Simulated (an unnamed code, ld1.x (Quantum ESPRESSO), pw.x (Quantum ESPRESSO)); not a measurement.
**From atom to crystal: ultrasoft potential for silicon (Si)**

```
Element                 : Si
Generator               : ld1.x (Quantum ESPRESSO) 7.5
Type                    : ultrasoft
Functional              : PBE
Relativity              : scalar-relativistic
Frozen core             : [Ne]
Valence charge          : 4
Reference configuration : 3s2 3p1 (charge +1)
Partial waves           : 3s (bound): rcut 1.35, rcutus 1.85 bohr; 3s channel at -0.45 Ry: rcut 1.35, rcutus 1.85 bohr; 3p (bound): rcut 1.65, rcutus 1.95 bohr; 3p channel at 2.25 Ry: rcut 1.65, rcutus 1.95 bohr; 3d channel at 0.35 Ry: rcut 2.00, rcutus 2.35 bohr; 3d channel at 1 Ry: rcut 2.00, rcutus 2.35 bohr
Local potential         : all-electron potential smoothed inside 1.70 bohr (lloc = -1)
Core correction         : none
Augmentation charge     : built from norm-conserving waves at rcut, not smoothed further
```

Atomic tests: cutoffs needed: 8 Ry and 12 Ry (the cutoffs (Ry, on a coarse ladder) from which the occupation-weighted sum of valence levels, in a spherical-Bessel basis at the reference potential, stays within 10 and 1 mRy of its value at 400 Ry); ghost test: no extra level below or beside the all-electron valence levels (s, p, d, f tested) (spherical-Bessel basis up to 400 Ry, 20 bohr box); largest excitation error: +57 meV (all-electron minus pseudo) for 3s1 3p0, out of 7 test configurations.

Crystal test: sc Si in pw.x 7.5, no spin, 13³ k-points, Fermi–Dirac smearing 0.01 Ry, cutoffs 40/600 Ry. The reference is all-electron LAPW (unnamed code) with the same functional, mesh and smearing; V0 and B0 come from Birch–Murnaghan fits to the pressures at five volumes. Errors are pseudo minus all-electron; Δ is the rms difference of the E(V) curves that follow from these fits, minima aligned, over ±6 % about the mean V0. Mesh and smearing are coarse, so the numbers serve the comparison and aren't converged zero-temperature values; the lattice is a test structure that the element need not adopt.

```tsv
V (Å³/atom)	P all-electron (GPa)	P pseudo (GPa)
15.506	5.60	6.46
15.914	2.57	3.39
16.322	-0.08	0.70
16.730	-2.40	-1.66
17.138	-4.42	-3.72
```

All-electron: a0 = 2.536 Å (V0 = 16.31 Å³/atom), B0 = 99.3 GPa.

Pseudopotential: mean pressure error (GPa): +0.78; a0 (Å): 2.543; a0 error (%): +0.26; B0 error (%): -1.7; Δ (meV/atom): 2.8.

Problem. At the middle volume, how do free energy and pressure move when the wave cutoff is lowered (ecutrho held at 600 Ry)?

Solution.

| cutoff (Ry) | shift of F (meV/atom) | shift of P (GPa) |
| --- | --- | --- |
| 18 | +15.8 | +0.11 |
| 24 | +6.2 | -0.04 |
| 32 | +1.1 | -0.01 |

The run at the middle volume (84 k-points, 6 iterations) took about 4.8 s on one core of a shared host (Neoverse-V1, 32 threads, 247 GiB, load 20).
